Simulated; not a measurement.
Theory: DFT PBE, scalar-relativistic, plane waves, PAW. The final run on the 8-atom cell used 420 eV, a Γ-centred 6×6×6 mesh, 0.02 eV smearing and no spin polarisation.

Energies over the elements count from the elements' standard structures at the same level, with no fitted energy shifts.

Q: Give a relaxed trial structure of a tetragonal semiconductor with formula Be3ZnSe4, with a gap near 2.7 eV, a formation energy near −0.76 eV/atom and a density near 4.52 g/cm³, in a cell of 8 atoms.

A: Be3ZnSe4, space group I-42m (No. 121). Around Be on a site of symmetry -42m lie 4 Se at 2.24 Å; Be on a site of symmetry -4 has 4 Se at 2.27 Å; Zn has 4 Se at 2.44 Å; around Se lie 3 Be at 2.24–2.27 Å and 1 Zn at 2.44 Å.

```
Be Zn Se
1.0
    -2.66055    2.66055    5.29976
     2.66055   -2.66055    5.29976
     2.66055    2.66055   -5.29976
Be Zn Se
3 1 4
Direct
  0.50000 0.50000 0.00000
  0.75000 0.25000 0.50000
  0.25000 0.75000 0.50000
  0.00000 0.00000 0.00000
  0.13500 0.13500 0.53311
  0.60189 0.60189 0.46689
  0.39811 0.86500 0.00000
  0.86500 0.39811 0.00000
```

| Property | Result |
| --- | --- |
| Volume per atom | 18.76 Å³ |
| Density | 4.52 g/cm³ |
| Energy over the elements | −0.758 eV/atom |
| Gap on the 6×6×6 mesh of the 8-atom cell | 2.74 eV |

The cell was found from a proposed guess, not taken from experiment. Other answers may fit too; this one was computed.

Kohn–Sham gaps at this level usually fall short of measured ones. The reference form of Se is held partly by dispersion forces, which this level lacks. A later test with randomly moved atoms came back to the same energy, though modes that don't fit the test's cell weren't probed.

Time and hardware: of two of the runs behind this (PBE cell relaxation; inputs of 8 atoms), the shorter took 9.5 s of wall time and the longer 30 s, on one thread of Intel Xeon 6975P-C (Granite Rapids). Launch command: `dft run input.yaml --threads 1 --pin off --max-ram 2560MiB --backend cpu --events-out ev --progress --plain --runs-dir out`. The hosts were shared, and the program was a development build.
